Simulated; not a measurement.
Charge transition levels of a Si vacancy next to a Ge vacancy in zincblende SiGe

Supercell of 62 atoms (a = 11.079 Å, b = 11.079 Å, c = 11.079 Å, α = 90.00°, β = 90.00°, γ = 90.00°), the single k point (¼, ¼, ¼) without its symmetry partners, the program with PAW and plane waves, without spin–orbit coupling. Each charge state was relaxed with PBEsol; where several starts ran, each row takes the lowest. The valence top and gap of the host come from its small cell on a dense mesh, with the band extrema sought between the mesh points, lined up by the mean potential. Energies hold the monopole and alignment terms (assumed dielectric constant 14) and put the Fermi level at the host's valence top.

PBEsol (host gap 0.46 eV):

```
charge  energy less that of q = +1 (eV)         moment (μB)  nearest atoms to the placed atom or the middle of the vacant sites (Å)
    +1                            0.000                 1.0                                      Si 2.76, Si 2.76, Si 2.92, Ge 2.93
     0                            0.030         0 (no spin)                                      Si 2.69, Si 2.69, Si 2.74, Ge 2.81
    −1                            0.330                 1.0                                      Ge 2.74, Si 2.77, Si 2.78, Si 2.78
    −2                            0.795  0.0 (absolute 2.9)                                      Ge 2.74, Si 2.74, Ge 2.74, Ge 2.74
```

Task: Where do the PBEsol transition levels lie? A level (q/q′) is [E(q′) − E(q)]/(q − q′).

Result: Among the charges computed, from the valence top: (+1/0) at 0.03 eV; (0/−1) at 0.30 eV; (−1/−2) at 0.47 eV, above the gap.

A level within a few tenths of an eV of an edge may be shallow, or near the edge only because that functional's gap is too small. A cell of this size at one k point can't place a shallow carrier.

Each state relaxed from few starts and may have missed a lower structure; the structure can change with the charge, also beyond the atoms listed.

The alignment term reaches 0.45 eV here, and the levels are uncertain by a good part of that.

A level outside the gap means that one of its two charge states isn't stable for a Fermi level in the gap, in this cell.

The neighbouring vacancies form a divacancy, which leaves three dangling bonds on Si and three on Ge. Combinations of these orbitals can take up or release electrons, which is the textbook origin of the several charge states of divacancies in Si and Ge. The computed order, with neutral following positive and negative following neutral as the Fermi level rises, fits this picture, but every level lies too near a band edge to establish a deep donor or acceptor. In all four charge states the listed neighbours sit closer to the centre than the ideal lattice sites would, which suggests inward relaxation and partial rebonding across the vacant sites.

The doubly negative state has no net moment but an absolute one of 2.9, so its spins are polarised in opposite directions rather than paired everywhere. A similar solution could exist for the neutral state, whose zero moment was imposed. If it were lower in energy, (+1/0) would move down and (0/−1) up, widening the neutral range.

Wall-clock times: PBEsol single point (5 runs, 2 to 64 atoms), 1.7 to 16 s each on 7 to 8 threads of Arm Neoverse V2, plus one NVIDIA GB300 GPU for 2 of the runs; PBEsol relaxation (4 runs, 62 atoms), 12 to 19 s each on one NVIDIA H100 GPU, with 4 threads of AMD EPYC 7R13. Launch command of the longest: `dft run in.yaml --threads 4 --pin off --max-ram 42750MiB --runs-dir r --events-out ev --progress --plain --backend cuda --devices 0, --max-vram 37GiB`. Each time covers all that its run computed. The machines were shared with other jobs. The program was a development build.
